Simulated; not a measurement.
Is this YPt2 structure a true minimum?

It was reached by relaxing an invented guess, and it needn't be the stable form of this composition.

The calculation used an electronic-structure code, DFT PBE, scalar-relativistic, plane waves, PAW. Settings: cutoff 420 eV, Γ-centred mesh 8×8×8 on the computed 6-atom cell, Gaussian smearing of 0.10 eV; no spin polarisation.

The cell below (6 atoms, space group Imma (No. 74)) is relaxed within its symmetry.

```
CELL_PARAMETERS angstrom
-2.09775 3.52947 4.12267
2.09775 -3.52947 4.12267
2.09775 3.52947 -4.12267
ATOMIC_POSITIONS crystal
Y 0.69662 0.44662 0.25000
Y 0.30338 0.55338 0.75000
Pt 0.88421 0.84551 0.03870
Pt 0.69318 0.15449 0.53870
Pt 0.30682 0.84551 0.46130
Pt 0.11579 0.15449 0.96130
```

For the test a repeat of it with 12 atoms (edges 4.20, 5.82, 10.85 Å) was strained at random (σ = 1.5 % a component), the atoms were moved at random (σ = 0.15 Å), and all was relaxed again on a coarse 6×6×2 mesh (in the run’s order of axes) with 0.20 eV smearing, with no symmetry imposed.

These runs have no spin–orbit coupling, which can matter for Pt.

Problem. Is the structure stable against such a distortion?

Solution. It returns, within 1 meV/atom of the unmoved cell on that mesh and with the same symmetry when read at 0.1 Å (C2/m at 0.01 Å, so small strains and shifts remain). So it is stable against the distortions that fit this cell and that this random move excites. Modes that don't fit the cell aren't tested.

Wall times, where recorded: PBE single point (12 atoms), 15 s; PBE cell relaxation (2 runs, 6 to 12 atoms), 91 s to 4.8 min each. They ran on one thread of Intel Xeon 6975P-C (Granite Rapids). Launch command: `dft run input.yaml --threads 1 --pin off --max-ram 2560MiB --backend cpu --events-out ev --progress --plain --runs-dir out`. The times give a sense of scale, and aren't a controlled comparison. The hosts were shared, so the times are rough. The program was a development build.
